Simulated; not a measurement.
## Ge2Sb2Se polymorphs, one row open

These are results of DFT PBE, scalar-relativistic, plane waves, PAW, not measurements. Settings: cutoff 420 eV, Γ-centred meshes spaced at most about 0.3 Å⁻¹, and about 0.25 Å⁻¹ or finer for metals (2π included), Gaussian smearing. No spin polarisation.

These are static total energies at zero pressure. Rows are sorted by volume; energies count from the lowest form computed. Coordination counts Ge or Sb atoms around Se (for each partner element, those within 1.25 times its shortest distance or 1.15 times the sum of covalent radii, where it is the nearest in units of that sum or under 1.3; the shortest distance is added where it exceeds 1.18 times the sum of covalent radii). The table shows 7 of 11 forms computed.

| row | form | source | atoms | coordination | V (Å³/atom) | gap on mesh (eV) | ΔE (meV/atom) |
| --- | --- | --- | --- | --- | --- | --- | --- |
| 1 | Cmmm | invented | 5 | Se 8 from 2.9 Å | 24.2 | 0 | ? |
| 2 | I4/mmm | invented | 5 | Se 2 | 26.2 | 0 | 231 |
| 3 | P4/mmm | invented | 5 | Se 2 | 28.7 | 0 | 159 |
| 4 | P-6m2 | invented | 5 | Se 3 | 28.8 | 0 | 292 |
| 5 | Cmc2_1 | invented | 10 | Se 2 | 30.1 | 0 | 0 |
| 6 | P-3m1 | invented | 5 | Se 2 | 30.4 | 0 | 167 |
| 7 | Imm2 | invented | 5 | Se 2 | 30.6 | 0 | 6 |

The cell of row 1:

```cif
data_structure
_symmetry_space_group_name_H-M 'P 1'
_symmetry_Int_Tables_number 1
_cell_length_a 9.6211
_cell_length_b 9.6211
_cell_length_c 3.3885
_cell_angle_alpha 90.000
_cell_angle_beta 90.000
_cell_angle_gamma 157.303
_cell_volume 121.03
loop_
_atom_site_label
_atom_site_type_symbol
_atom_site_fract_x
_atom_site_fract_y
_atom_site_fract_z
_atom_site_occupancy
Ge1 Ge 0.57944 0.42056 0.50000 1
Ge2 Ge 0.42056 0.57944 0.50000 1
Sb1 Sb 0.81014 0.18986 0.00000 1
Sb2 Sb 0.18986 0.81014 0.00000 1
Se1 Se 0.00000 0.00000 0.00000 1
```

**Question.** How far above the lowest form does the open row lie?

**Answer.** 214 meV/atom, which puts it above row 6 and below row 2. Counting Ge or Sb atoms around Se, row 1 has Se 8 from 2.9 Å and the lowest form (row 5) has Se 2. Row 1 holds Sb–Sb chains (shortest 2.96 Å); in the lowest form (row 5) the shortest Sb–Sb distance is 3.34 Å, near bonding range too.

An observed structure of this formula, if there is one, may be missing.

The k mesh leaves some 4 meV/atom of noise in the energy of each metallic cell. No dispersion correction is applied, so the spacing and binding between layers, chains or molecules are poorly described (P-6m2), and this can change margins and order among such cells. Spin–orbit coupling, which can matter for Sb, is left out. Cells relaxed within their symmetry can be saddle points. Some types were kept out of the candidates beforehand, so the set may lack a known form.
